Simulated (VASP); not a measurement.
# Find the fault: Au, nudged elastic band

Au, defect, 15 atoms in the cell. PBE, nudged elastic band; PAW potentials Au (PBE set).

NSW stops the run before it has reached its goal.

The input:

INCAR.step1:
```
SYSTEM = Au
ALGO = Normal ; EDIFF = 1E-6
EDIFFG = -0.02 ; ENCUT = 250
IBRION = 2 ; ISIF = 2
ISMEAR = 1 ; KPAR = 6
LASPH = .TRUE. ; LCHARG = .FALSE.
LREAL = .FALSE. ; LWAVE = .FALSE.
NELM = 100 ; NSW = 100
POTIM = 0.5 ; PREC = Normal
SIGMA = 0.1
```

INCAR.step3:
```
SYSTEM = Au
ALGO = Normal ; EDIFF = 1E-6
EDIFFG = -0.05 ; ENCUT = 250
IBRION = 1 ; IMAGES = 3
ISMEAR = 1 ; KPAR = 2
LASPH = .TRUE. ; LCHARG = .FALSE.
LREAL = .FALSE. ; LWAVE = .FALSE.
NELM = 100 ; NSW = 40
POTIM = 0.3 ; PREC = Normal
SIGMA = 0.1 ; SPRING = -200
```

KPOINTS:
```
k-points
0
Gamma
  4 4 4
```

00/POSCAR:
```
Au
1.0
   -4.0700000000      4.0700000000      4.0700000000
    4.0700000000     -4.0700000000      4.0700000000
    4.0700000000      4.0700000000     -4.0700000000
Au
15
Direct
    0.5000000000      0.5000000000      0.0000000000
    0.5000000000      0.0000000000      0.5000000000
    0.0000000000      0.5000000000      0.5000000000
    0.4911506097      0.2455753048      0.2455753048
    0.0000000000      0.7544246952      0.2455753048
    0.0000000000      0.2455753048      0.7544246952
    0.5088493903      0.7544246952      0.7544246952
    0.2455753048      0.4911506097      0.2455753048
    0.7544246952      0.0000000000      0.2455753048
    0.7544246952      0.5088493903      0.7544246952
    0.2455753048      0.0000000000      0.7544246952
    0.2455753048      0.2455753048      0.4911506097
    0.7544246952      0.7544246952      0.5088493903
    0.7544246952      0.2455753048      0.0000000000
    0.2455753048      0.7544246952      0.0000000000
```

01/POSCAR:
```
Au
1.0
   -4.0700000000      4.0700000000      4.0700000000
    4.0700000000     -4.0700000000      4.0700000000
    4.0700000000      4.0700000000     -4.0700000000
Au
15
Direct
    0.5092257559      0.5040359908      0.0051891944
    0.5092257559      0.0051892961      0.5040360925
    0.0056805350      0.5028404367      0.5028404367
    0.3790635038      0.1898184814      0.1898184814
    0.0085302144      0.7573407216      0.2511895483
    0.0085302144      0.2511894363      0.7573406096
    0.5153335576      0.7573642529      0.7573642529
    0.2558563977      0.4992274653      0.2517181080
    0.7602361979      0.0059138067      0.2510203553
    0.7602417237      0.5092112539      0.7543232561
    0.2558709123      0.0041462250      0.7566609003
    0.2558563976      0.2517181074      0.4992274658
    0.7602417247      0.7543232566      0.5092112544
    0.7602361969      0.2510203548      0.0059138062
    0.2558709123      0.7566609008      0.0041462245
```

02/POSCAR:
```
Au
1.0
   -4.0700000000      4.0700000000      4.0700000000
    4.0700000000     -4.0700000000      4.0700000000
    4.0700000000      4.0700000000     -4.0700000000
Au
15
Direct
    0.5170268996      0.5068019379      0.0102251058
    0.5170268996      0.0102249574      0.5068017896
    0.0113478126      0.5056721268      0.5056721268
    0.2665413206      0.1332735354      0.1332735354
    0.0158776265      0.7596953025      0.2561824652
    0.0158776265      0.2561823204      0.7596951577
    0.5216259202      0.7608111804      0.7608111804
    0.2664019166      0.5065461403      0.2577029265
    0.7672670185      0.0105146339      0.2557000844
    0.7672670828      0.5115669009      0.7567523522
    0.2664019293      0.0086990004      0.7598560941
    0.2664019151      0.2577029258      0.5065461396
    0.7672670828      0.7567523529      0.5115669002
    0.7672670185      0.2557000837      0.0105146346
    0.2664019308      0.7598560948      0.0086990012
```

03/POSCAR:
```
Au
1.0
   -4.0700000000      4.0700000000      4.0700000000
    4.0700000000     -4.0700000000      4.0700000000
    4.0700000000      4.0700000000     -4.0700000000
Au
15
Direct
    0.5247924192      0.5093216702      0.0154710135
    0.5247924192      0.0154709013      0.5093215581
    0.0179908926      0.5092980641      0.5092980641
    0.1542404023      0.0768607702      0.0768607702
    0.0240969370      0.7626262714      0.2614712239
    0.0240969370      0.2614711246      0.7626261721
    0.5276437846      0.7638217644      0.7638217644
    0.2774509386      0.5100029530      0.2625155217
    0.7731322350      0.0156344392      0.2607410256
    0.7731267758      0.5123905759      0.7575025727
    0.2774631547      0.0149427302      0.7674359389
    0.2774509375      0.2625155212      0.5100029524
    0.7731267758      0.7575025731      0.5123905753
    0.7731322350      0.2607410251      0.0156344397
    0.2774631557      0.7674359394      0.0149427308
```

04/POSCAR:
```
Au
1.0
   -4.0700000000      4.0700000000      4.0700000000
    4.0700000000     -4.0700000000      4.0700000000
    4.0700000000      4.0700000000     -4.0700000000
Au
15
Direct
    0.5333333333      0.5122419914      0.0210913419
    0.5333333333      0.0210913419      0.5122419914
    0.0244839829      0.5122419914      0.5122419914
    0.0421826838      0.0210913419      0.0210913419
    0.0333333333      0.7666666667      0.2666666667
    0.0333333333      0.2666666667      0.7666666667
    0.5333333333      0.7666666667      0.7666666667
    0.2877580086      0.5122419914      0.2666666667
    0.7789086581      0.0210913419      0.2666666667
    0.7789086581      0.5122419914      0.7578173162
    0.2877580086      0.0210913419      0.7755160171
    0.2877580086      0.2666666667      0.5122419914
    0.7789086581      0.7578173162      0.5122419914
    0.7789086581      0.2666666667      0.0210913419
    0.2877580086      0.7755160171      0.0210913419
```

POSCAR.step1:
```
Au
1.0
   -4.0700000000      4.0700000000      4.0700000000
    4.0700000000     -4.0700000000      4.0700000000
    4.0700000000      4.0700000000     -4.0700000000
Au
15
Direct
    0.5000000000      0.5000000000      0.0000000000
    0.5000000000      0.0000000000      0.5000000000
    0.0000000000      0.5000000000      0.5000000000
    0.5000000000      0.2500000000      0.2500000000
    0.0000000000      0.7500000000      0.2500000000
    0.0000000000      0.2500000000      0.7500000000
    0.5000000000      0.7500000000      0.7500000000
    0.2500000000      0.5000000000      0.2500000000
    0.7500000000      0.0000000000      0.2500000000
    0.7500000000      0.5000000000      0.7500000000
    0.2500000000      0.0000000000      0.7500000000
    0.2500000000      0.2500000000      0.5000000000
    0.7500000000      0.7500000000      0.5000000000
    0.7500000000      0.2500000000      0.0000000000
    0.2500000000      0.7500000000      0.0000000000
```

POSCAR.step2:
```
Au
1.0
   -4.0700000000      4.0700000000      4.0700000000
    4.0700000000     -4.0700000000      4.0700000000
    4.0700000000      4.0700000000     -4.0700000000
Au
15
Direct
    0.5000000000      0.5000000000      0.0000000000
    0.5000000000      0.0000000000      0.5000000000
    0.0000000000      0.5000000000      0.5000000000
    0.0000000000      0.0000000000      0.0000000000
    0.0000000000      0.7500000000      0.2500000000
    0.0000000000      0.2500000000      0.7500000000
    0.5000000000      0.7500000000      0.7500000000
    0.2500000000      0.5000000000      0.2500000000
    0.7500000000      0.0000000000      0.2500000000
    0.7500000000      0.5000000000      0.7500000000
    0.2500000000      0.0000000000      0.7500000000
    0.2500000000      0.2500000000      0.5000000000
    0.7500000000      0.7500000000      0.5000000000
    0.7500000000      0.2500000000      0.0000000000
    0.2500000000      0.7500000000      0.0000000000
```

Commands (each step's output is kept before the next begins):
```
cat potpaw_PBE.64/Au/POTCAR > POTCAR
cp INCAR.step1 INCAR
cp POSCAR.step1 POSCAR
mpirun -np 6 vasp_std > vasp.out
cp POSCAR.step2 POSCAR
mpirun -np 6 vasp_std > vasp.out
# 00 and 04 hold the relaxed ends; the images between are interpolated (pair-distance (IDPP))
cp INCAR.step3 INCAR
mpirun -np 6 vasp_std > vasp.out
```

## Answer

Cause: springs far too stiff. SPRING couples neighbouring images of the band. The stiffer the springs, the shorter the steps that the band can take.

Changes that mend it:
```
(step 3)
- SPRING = -200
+ SPRING = -5
```

The faulty run was also given a lower NSW, to keep it short.

Run times: 3 timed runs behind this (inputs of 15 atoms; 1 unconverged or failed) lasted 7.8 min to 2.3 h of wall time each, on 6 MPI ranks of Intel Xeon 6975P-C (Granite Rapids). For example: PBE path search, 7.8 min; PBE relaxation, 2.3 h. The times give a sense of scale, and aren't a controlled comparison. The hosts were shared with other jobs.
